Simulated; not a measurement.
The calculation used an electronic-structure code, DFT PBE, scalar-relativistic, plane waves, PAW. Cutoff 420 eV, Γ-centred 18×18×18 mesh (3-atom cell), Gaussian smearing of 0.10 eV, no spin polarisation.

Energies over the elements count from the elements' standard structures at the same level, with no fitted energy shifts.

Q: Propose a candidate for a trigonal metal with formula BeS2, with a formation energy near −0.12 eV/atom and a density near 2.4 g/cm³, in a cell of 3 atoms.

A: BeS2, space group R3m (No. 160). Be has 6 S at 2.27 Å; S on its first site has 1 S at 2.23 Å and 3 Be at 2.27 Å; S on its second site is surrounded by 1 S at 2.23 Å and 3 Be at 2.27 Å.

```
Be S
1.0
     1.71393    0.98954    5.05273
    -1.71393    0.98954    5.05273
     0.00000   -1.97907    5.05273
Be S
1 2
Direct
  0.33252 0.33252 0.33252
  0.59231 0.59231 0.59231
  0.73951 0.73951 0.73951
```

* Volume per atom: 17.1 Å³
* Density: 2.4 g/cm³
* Formation energy: −0.12 eV/atom
* Gap on the 18×18×18 mesh of the 3-atom cell: 0 eV (a metal)

The structure comes from a generated guess, relaxed at this level; another structure or a mixture of phases may lie lower. Other answers may fit too; this one was computed.

No dispersion correction is applied, so the spacing and binding between layers, chains or molecules are poorly described. The reference form of S is held partly by dispersion forces, which this level lacks. A structure relaxed within its symmetry needn't be a true minimum.

Wall-clock times with 3 atoms in the input, where recorded: PBE single point, 2.2 s; PBE cell relaxation (2 runs), 30 s to 3.2 min each. They ran on one thread of Intel Xeon Platinum 8259CL (Skylake/Cascade Lake). The times give a sense of scale, and aren't a controlled comparison. The hosts were shared with other jobs. The program was a development build.
